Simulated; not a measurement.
LuN built on the rocksalt prototype, relaxed with r2SCAN. The symmetry is Fm-3m (No. 225, cubic); conventional cell a = 4.738 Å, 13.29 Å³ an atom. Lu is surrounded by 6 N at 2.37 Å; N is surrounded by 6 Lu at 2.37 Å.

The axes x, y and z are those of this cell:
```yaml
crystal:
  lattice:
    - [0.00000, 2.36891, 2.36891]
    - [2.36891, 0.00000, 2.36891]
    - [2.36891, 2.36891, 0.00000]
  atoms:
    - { symbol: Lu, position: [0.00000, 0.00000, 0.00000] }
    - { symbol: N, position: [0.50000, 0.50000, 0.50000] }
```

Unstrained: With HSE06 the valence top lies at Γ and the conduction bottom at X, 0.847 eV higher; the smallest vertical gap, at X, is 1.582 eV. Meshes: HSE06 6×6×6. Strains are changes of length per length. After each strain the atoms were relaxed again with r2SCAN within the symmetry that the strain leaves, so tilts or polar shifts that break it weren't tested; points keep the names that they have in the unstrained zone. No spin polarisation and no zero-point or thermal motion.

(1) For epitaxial +3.0 % in the xy plane, how far does the free direction move, and what happens to the gap?

(2) Apply isotropic -2.0 % on every length. How far does the gap move, against the unstrained cell?

(3) Apply uniaxial +3.0 % along x, other directions held. How far does the gap move, against the unstrained cell?

(4) Estimate what epitaxial -4.0 % in the xy plane, free normal strain +1.78 % does to the gap.

(5) Estimate what uniaxial +1.5 % along [111], other directions held does to the gap.

(6) Order the strained cells by their HSE06 gap, smallest first.
A. uniaxial +1.5 % along [111], other directions held
B. isotropic -2.0 % on every length
C. epitaxial -4.0 % in the xy plane
D. epitaxial +3.0 % in the xy plane
E. uniaxial +3.0 % along x, other directions held

Results:

(1) The normal strain at zero normal stress is -1.23 %, 0.41 of the in-plane strain with the sign turned. HSE06: the gap goes from 0.847 to 0.815 eV (-0.032 eV); the X points, equivalent before, split by 149 meV, and the conduction bottom lies at those like (1/2, 1/2, 0); with HSE06 the top three valence levels at Γ, degenerate before, become 1+2 from the top over 134 meV.

(2) HSE06: the gap goes from 0.847 to 0.612 eV (-0.235 eV).

(3) HSE06: the gap goes from 0.847 to 0.888 eV (+0.041 eV); with HSE06 the top three valence levels at Γ, degenerate before, become 2+1 from the top over 90 meV.

(4) HSE06: the gap goes from 0.847 to 0.449 eV (-0.398 eV); with HSE06 the top three valence levels at Γ, degenerate before, become 2+1 from the top over 264 meV.

(5) HSE06: the gap goes from 0.847 to 0.874 eV (+0.027 eV); with HSE06 the top three valence levels at Γ, degenerate before, become 2+1 from the top over 69 meV.

(6) C (0.45 eV), B (0.61 eV), D (0.82 eV), A (0.87 eV), E (0.89 eV).

The runs are scalar-relativistic, without spin-orbit coupling.

The meshes of the hybrids are coarse, so their gaps aren't converged to the digits shown.

The splittings at Γ are without spin-orbit coupling, which regroups them where it is of like size or larger.

Cost: 6 timed runs behind this (HSE06 single point; inputs of 2 atoms) took 1.9 to 3.1 min of wall time each (median 2.4 min), on 2 threads (processor not recorded). Launch command: `dft run input.yaml --threads 2 --pin off --max-ram 2211MiB --backend cpu --events-out ev --progress --plain --runs-dir out`. The program was a development build.
